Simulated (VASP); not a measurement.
The system is In2GaAs3.

```
In Ga As
1.0
     2.19402   -7.36906    0.00000
     2.19402    7.36906    0.00000
     0.00000    0.00000    4.54068
In Ga As
2 1 3
Direct
  0.12500 0.87500 0.50000
  0.87500 0.12500 0.50000
  0.00000 0.00000 0.00000
  0.50000 0.50000 0.50000
  0.31500 0.68500 0.00000
  0.68500 0.31500 0.00000
```

The cell was built by a generator and needn't be a form met in nature.

```yaml
Program: VASP 6.6.1
Task: relaxation of cell and atoms
Functional: PBE
Potentials_or_basis: VASP PAW PBE potentials, release 64 (In_d, Ga_d, As)
Cutoff: 520 eV
k_mesh: 3 × 3 × 3
Occupations: gaussian, width 0.15 eV
Spin: no spin polarisation
```

At the start: pressure -1.7 GPa; volume 24.47 Å³/atom.

Question: Where does the relaxation end?

Answer: Over 24 steps the energy falls by 240.0 meV/atom and the volume is 23.69 Å³/atom (-3.2 %); space group Cmmm (No. 65, to 0.05 Å).

The path:
| step | energy change (eV) | largest force (eV/Å) | pressure (GPa) | volume (Å³) |
| --- | --- | --- | --- | --- |
| 1 | 0.0000 | 1.3310 | -1.67 | 146.83 |
| 2 | -0.5638 | 1.1048 | -0.50 | 141.29 |
| 3 | -0.8207 | 0.6771 | 1.31 | 136.58 |
| 4 | -0.5154 | 1.6683 | 7.59 | 126.73 |
| 5 | -0.8746 | 0.5759 | 3.30 | 134.11 |
| 6 | -1.0681 | 0.3794 | -0.54 | 142.64 |
| 7 | -1.0731 | 0.3699 | -1.24 | 144.15 |
| 8 | -1.2001 | 0.2503 | -0.74 | 142.55 |
| 9 | -1.2684 | 0.8541 | 1.99 | 137.36 |
| 10 | -1.3111 | 0.4574 | 1.30 | 139.76 |
| 11 | -1.3558 | 0.3459 | -0.48 | 143.39 |
| 12 | -1.3563 | 0.4530 | -0.64 | 142.96 |
| 13 | -1.3938 | 0.2474 | -0.44 | 141.87 |
| 14 | -1.4074 | 0.1994 | 0.43 | 140.29 |
| 15 | -1.4076 | 0.3080 | 0.39 | 140.63 |
| 16 | -1.4274 | 0.1149 | -0.28 | 142.00 |
| 17 | -1.4326 | 0.0825 | -0.65 | 142.60 |
| 18 | -1.4345 | 0.2166 | 2.07 | 140.19 |
| 19 | -1.4377 | 0.1539 | 0.10 | 141.13 |
| 20 | -1.4376 | 0.1118 | 0.55 | 141.03 |
| 21 | -1.4377 | 0.1290 | 0.45 | 141.09 |
| 22 | -1.4379 | 0.0841 | -1.99 | 143.19 |
| 23 | -1.4395 | 0.1529 | 0.68 | 141.65 |
| 24 | -1.4399 | 0.0361 | -0.25 | 142.11 |

Final structure:
```cif
data_structure
_symmetry_space_group_name_H-M 'P 1'
_symmetry_Int_Tables_number 1
_cell_length_a 9.4390
_cell_length_b 9.4390
_cell_length_c 3.9353
_cell_angle_alpha 90.000
_cell_angle_beta 90.000
_cell_angle_gamma 156.088
_cell_volume 142.11
loop_
_atom_site_label
_atom_site_type_symbol
_atom_site_fract_x
_atom_site_fract_y
_atom_site_fract_z
_atom_site_occupancy
In1 In 0.13173 0.86828 0.50000 1
In2 In 0.86828 0.13173 0.50000 1
Ga1 Ga 0.00000 0.00000 0.00000 1
As1 As 0.50000 0.50000 0.50000 1
As2 As 0.29212 0.70788 0.00000 1
As3 As 0.70788 0.29212 0.00000 1
```

Caveat: the k mesh is coarse (spacing up to 0.50 Å⁻¹), so the values aren't converged; the relaxation stopped at a loose force limit of 0.08 eV/Å, so its end isn't a converged minimum.

Timing: the PBE cell relaxation behind this (6 atoms in its input) needed 10 min of wall time on one MPI rank of Intel Xeon Platinum 8488C (Sapphire Rapids). Launch command: `mpirun -np 1 vasp_std > vasp.out`. The host was shared with other jobs, which can slow a run.
